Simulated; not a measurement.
**Calculated with an electronic-structure code: VO, relaxation**

The command:

```bash
dft run input.yaml --threads 2 --pin off --max-ram 4096MiB --backend cpu --events-out ev --progress --plain --runs-dir out
```

Input:

```yaml
crystal:
  lattice:
    - [4.41115982, 2.20557991, 2.20557991]
    - [2.20557991, 4.41115982, 2.20557991]
    - [2.20557991, 2.20557991, 4.41115982]
  atoms:
    - { symbol: V, position: [0.0, 0.0, 0.0], spin: 3.0 }
    - { symbol: V, position: [0.5, 0.5, 0.5], spin: -3.0 }
    - { symbol: O, position: [0.25, 0.25, 0.25] }
    - { symbol: O, position: [0.75, 0.75, 0.75] }
kpoints:
  mp_grid: { grid: [7, 7, 7], shift: [0, 0, 0] }
magnetization:
  spin_polarized: true
scf:
  occupations: { method: fermi_dirac }
  lower_state_search: "off"
hamiltonian:
  pseudopotentials: { kind: paw }
  xc: pbe
basis:
  ecutwfc: 420
  fft_grid_basis: typed
relax:
  max_steps: 60
  cell: { p_target: 0.0 }
output:
  forces: true
  stress: true
  eigenvalues: true
  bader: true
  populations: true
  elf: true
  write_potential: true
  volumetric_format: npy
  dos:
    e_range: [-12, 8]
    de: 0.05
    projected: { site_lists: { O: [O], V: [V] } }
checkpoint:
  read: saved_state
```

Origin of the cell: a known structure type with other elements, at an estimated volume, so it need not be a known compound.

The smearing width isn't typed, so it takes its default of 0.1 eV.

The saved state is a converged single point of the same cell, with its larger moments on V1 up, V2 down.

Steps («new basis» is an SCF on plane waves selected anew at the same cell):

| step | ΔF (meV/atom) | max force component (eV/Å) | P (GPa) | volume (Å³) | SCF iterations | step was |
| --- | --- | --- | --- | --- | --- | --- |
| 1 | 0.0 | 0.000 | -10.42 | 42.92 | 12 | accepted |
| 2 | -63.7 | 0.000 | -7.23 | 41.40 | 8 | accepted |
| 3 | -107.5 | 0.000 | -1.51 | 39.45 | 8 | accepted |
| 4 | -120.8 | 0.000 | -2.07 | 38.81 | 9 | accepted |
| 5 | -122.6 | 0.000 | 0.67 | 38.40 | 8 | accepted |
| 6 | -122.5 | 0.000 | 0.01 | 38.52 | 6 | accepted |
| 7 | -121.7 | 0.000 | -0.14 | 38.52 | 8 | new basis |
| 8 | -121.8 | 0.000 | 0.03 | 38.45 | 8 | accepted |
| 9 | -121.8 | 0.000 | 0.02 | 38.45 | 6 | new basis |

Step 1, with forces in eV/Å:

```xyz
4
Lattice="4.411 2.206 2.206 2.206 4.411 2.206 2.206 2.206 4.411" Properties=species:S:1:pos:R:3:forces:R:3 pbc="T T T" step=1
V     0.000    0.000    0.000    0.000    0.000    0.000
V     4.411    4.411    4.411    0.000    0.000    0.000
O     2.206    2.206    2.206    0.000    0.000    0.000
O     6.617    6.617    6.617    0.000    0.000    0.000
```

Step 2, with forces in eV/Å:

```xyz
4
Lattice="4.278 2.057 2.057 2.057 4.278 2.057 2.057 2.057 4.278" Properties=species:S:1:pos:R:3:forces:R:3 pbc="T T T" step=2
V     0.000    0.000    0.000    0.000    0.000    0.000
V     4.196    4.196    4.196    0.000    0.000    0.000
O     2.098    2.098    2.098    0.000    0.000    0.000
O     6.294    6.294    6.294    0.000    0.000    0.000
```

Step 3, with forces in eV/Å:

```xyz
4
Lattice="4.138 1.912 1.912 1.912 4.138 1.912 1.912 1.912 4.138" Properties=species:S:1:pos:R:3:forces:R:3 pbc="T T T" step=3
V     0.000    0.000    0.000    0.000    0.000    0.000
V     3.981    3.981    3.981    0.000    0.000    0.000
O     1.991    1.991    1.991    0.000    0.000    0.000
O     5.972    5.972    5.972    0.000    0.000    0.000
```

Step 4, with forces in eV/Å:

```xyz
4
Lattice="4.024 1.754 1.754 1.754 4.024 1.754 1.754 1.754 4.024" Properties=species:S:1:pos:R:3:forces:R:3 pbc="T T T" step=4
V     0.000    0.000    0.000    0.000    0.000    0.000
V     3.765    3.765    3.765    0.000    0.000    0.000
O     1.883    1.883    1.883    0.000    0.000    0.000
O     5.648    5.648    5.648    0.000    0.000    0.000
```

Step 5, with forces in eV/Å:

```xyz
4
Lattice="4.026 1.775 1.775 1.775 4.026 1.775 1.775 1.775 4.026" Properties=species:S:1:pos:R:3:forces:R:3 pbc="T T T" step=5
V     0.000    0.000    0.000    0.000    0.000    0.000
V     3.789    3.789    3.789    0.000    0.000    0.000
O     1.894    1.894    1.894    0.000    0.000    0.000
O     5.683    5.683    5.683    0.000    0.000    0.000
```

Step 7, with forces in eV/Å:

```xyz
4
Lattice="4.030 1.776 1.776 1.776 4.030 1.776 1.776 1.776 4.030" Properties=species:S:1:pos:R:3:forces:R:3 pbc="T T T" step=7
V     0.000    0.000    0.000    0.000    0.000    0.000
V     3.791    3.791    3.791    0.000    0.000    0.000
O     1.895    1.895    1.895    0.000    0.000    0.000
O     5.686    5.686    5.686    0.000    0.000    0.000
```

Step 9, with forces in eV/Å:

```xyz
4
Lattice="4.023 1.768 1.768 1.768 4.023 1.768 1.768 1.768 4.023" Properties=species:S:1:pos:R:3:forces:R:3 pbc="T T T" step=9
V     0.000    0.000    0.000    0.000    0.000    0.000
V     3.779    3.779    3.779    0.000    0.000    0.000
O     1.890    1.890    1.890    0.000    0.000    0.000
O     5.669    5.669    5.669    0.000    0.000    0.000
```

- Free energy lowered by: 121.8 meV/atom
- Volume change: -10.40 %
- Final pressure: 0.02 GPa
- Relaxation steps listed: 9
- Site moments at the end (small spheres, which read low): V1 +1.8, V2 -1.8 μB
- Total moment: 0.00 μB

Caveats: the magnetic state was chosen at the start cell and may not be the lowest after relaxing; the relaxation held the start's symmetry, so the end may be a saddle point.

It ran for 53 s on 2 threads of Arm Neoverse V1, with other jobs on the host, peak memory 0.45 GiB, from a saved density.
